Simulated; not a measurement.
The calculation used DFT PBE, scalar-relativistic, plane waves, PAW. Settings: cutoff 420 eV, Γ-centred meshes spaced at most about 0.3 Å⁻¹, and about 0.25 Å⁻¹ or finer for metals (2π included), Gaussian smearing. No spin polarisation.

Each guess is relaxed in cell and atoms at zero pressure, on a coarse mesh first where it starts far from rest and then on a converged one. The steps can't lower the symmetry of the start, but it can rise. Energies are static (0 K, no zero-point motion).

Two unrelaxed guesses for TiW3N4:

A. (collinear spin from parallel moments)

```
CELL_PARAMETERS angstrom
3.36100 0.00000 0.00000
0.00000 3.36100 0.00000
0.00000 0.00000 9.50636
ATOMIC_POSITIONS crystal
Ti 0.00000 0.00000 0.00000
W 0.50000 0.50000 0.25000
W 0.00000 0.00000 0.50000
W 0.50000 0.50000 0.75000
N 0.00000 0.00000 0.25000
N 0.50000 0.50000 0.50000
N 0.00000 0.00000 0.75000
N 0.50000 0.50000 0.00000
```

B. (collinear spin from parallel moments)

```
CELL_PARAMETERS angstrom
3.36100 0.00000 0.00000
0.00000 3.36100 0.00000
0.00000 0.00000 9.50636
ATOMIC_POSITIONS crystal
Ti 0.50000 0.50000 0.50000
W 0.00000 0.00000 0.75000
W 0.50000 0.50000 0.00000
W 0.00000 0.00000 0.25000
N 0.00000 0.00000 0.00000
N 0.50000 0.50000 0.25000
N 0.00000 0.00000 0.50000
N 0.50000 0.50000 0.75000
```

Task: Which guess leads to the lower structure, and by how much?

Result: Both fall into one structure. A: P4/mmm at 13.4 Å³/atom → P4/mmm at 10.1 Å³/atom; B: P4/mmm at 13.4 Å³/atom → P4/mmm at 10.1 Å³/atom. Conventional cell: a = 3.058 Å, c = 8.666 Å. Around Ti lie 6 N at 2.16–2.17 Å and 8 W at 3.00 Å; W on a site of symmetry 4mm is surrounded by 6 N at 2.08–2.26 Å and 4 Ti at 3.00 Å; around W on a site of symmetry 4/mmm lie 6 N at 2.16 Å; N on a site of symmetry 4mm is surrounded by 5 W at 2.16 Å and 1 Ti at 2.17 Å; 2 more sites not described.

```
CELL_PARAMETERS angstrom
3.05820 0.00000 0.00000
0.00000 3.05820 0.00000
0.00000 0.00000 8.66551
ATOMIC_POSITIONS crystal
Ti 0.00000 0.00000 0.00000
W 0.50000 0.50000 0.23946
W 0.00000 0.00000 0.50000
W 0.50000 0.50000 0.76054
N 0.00000 0.00000 0.25087
N 0.50000 0.50000 0.50000
N 0.00000 0.00000 0.74913
N 0.50000 0.50000 0.00000
```

Ends held by symmetry can be saddle points. This end isn't the lowest form computed: that has Ti and W ordered on tungsten carbide sites, space group P-6m2 (No. 187) and lies 0.35 eV/atom below it. These runs have no spin–orbit coupling, which can matter for W.

Some candidate types were left out of the draw beforehand, so a known form may be missing.
